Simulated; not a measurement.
Polymorphs of NaH3

Method: DFT PBE, scalar-relativistic, plane waves, PAW. All cells share a 420 eV cutoff and Γ-centred k meshes spaced at most about 0.3 Å⁻¹ (about 0.25 or finer for metals, 2π included). No spin polarisation.

The zero of energy is the elements' standard structures at the same level (H₂ as a molecule); no fitted shifts are applied.

These are static total energies at zero pressure. Only the structures computed here compete, so a lower one can exist. Weakly bound directions are ill-defined at this level, which has no dispersion term (C2/m, C2/c), and this can change margins and order among such cells. Kohn–Sham gaps at this level usually fall short of measured ones. With hydrogen, zero-point motion can shift formation energies by some tens of meV/atom.

Invented guesses were relaxed alike, and ends that match in structure were merged. ΔE counts from the first row. Coordination counts H atoms around Na (those within 1.25 times the shortest such distance or 1.15 times the sum of covalent radii; a plus sign parts nearer from farther groups). The ends were matched against large subsets of the Crystallography Open Database and the Materials Project, so a missing match doesn't prove that a structure is unreported.

| # | reached from | type and space group | atoms | Å³/atom | coordination | ΔE (meV/atom) | gap on mesh (eV) | in databases |
| --- | --- | --- | --- | --- | --- | --- | --- | --- |
| 1 | a relaxed cell, shaken at random and relaxed again | C2/m (No. 12) | 4 | 15.0 | Na 4 | 0 | 2.91 | no match |
| 2 | perovskite family, tilts a-a-a-, polar shift along [011], changed on relaxing | C2/c (No. 15) | 8 | 15.5 | Na 4 | 2 | 3.00 | no match |
| 3 | random cell with space group R-3m | R-3m (No. 166) | 8 | 11.1 | Na 6 | 567 | 1.99 | no match |
| 4 | Ni3Sn (D0_19) type (P6_3/mmc) | P6_3/mmc (No. 194) | 8 | 9.3 | Na 6+6 | 616 | 0.00 | no match |
| 5 | AlF3 type (R-3c) | R-3c (No. 167) | 8 | 8.5 | Na 12 | 759 | 0.00 | no match |
| 6 | Cu3Au (L1_2) type (Pm-3m) | Cu3Au (L1_2), Pm-3m (No. 221) | 4 | 8.6 | Na 12 | 928 | 0.00 | no match |

The first two are tied within the noise. The first: Space group C2/m (No. 12), monoclinic, a = 4.575 Å, b = 4.577 Å, c = 6.057 Å, β = 108.8°. Na is surrounded by 4 H at 2.29 Å; around H on a site of symmetry 2/m lie 4 Na at 2.29 Å; H on a site of symmetry m has 1 H at 0.76 Å. Its energy over the elements is −0.045 eV/atom. A negative formation energy is needed for stability but isn't enough: competing phases decide. An observed structure of this formula, if there is one, may be missing.

```
Na H
1.0
     2.28767   -2.28866    0.00000
     2.28767    2.28866    0.00000
    -1.94985    0.00000    5.73497
Na H
1 3
Direct
  0.00000 0.00000 0.00000
  0.50000 0.50000 0.00000
  0.92093 0.92093 0.45442
  0.07907 0.07907 0.54558
```

The second: Space group C2/c (No. 15), monoclinic, a = 12.577 Å, b = 4.588 Å, c = 4.561 Å, β = 109.8°. Na is surrounded by 4 H at 2.28–2.30 Å; around H on a site of symmetry 1 lies 1 H at 0.75 Å; H on a site of symmetry 2 is surrounded by 4 Na at 2.28–2.30 Å. Counting H atoms around Na, the first and the second both have Na 4. The first and the second both hold H–H pairs as short as in free H₂ molecules. Cells relaxed within their symmetry can be saddle points.

Space group C2/c (No. 15). a = 12.577 Å, b = 4.588 Å, c = 4.561 Å, α = 90.00°, β = 109.81°, γ = 90.00°
```
atom  site  symmetry       x       y       z
  Na    4e         2  0.0000  0.7501  0.7500
   H    8f         1  0.7490  0.2161  0.0735
   H    4e         2  0.0000  0.2496  0.7500
```
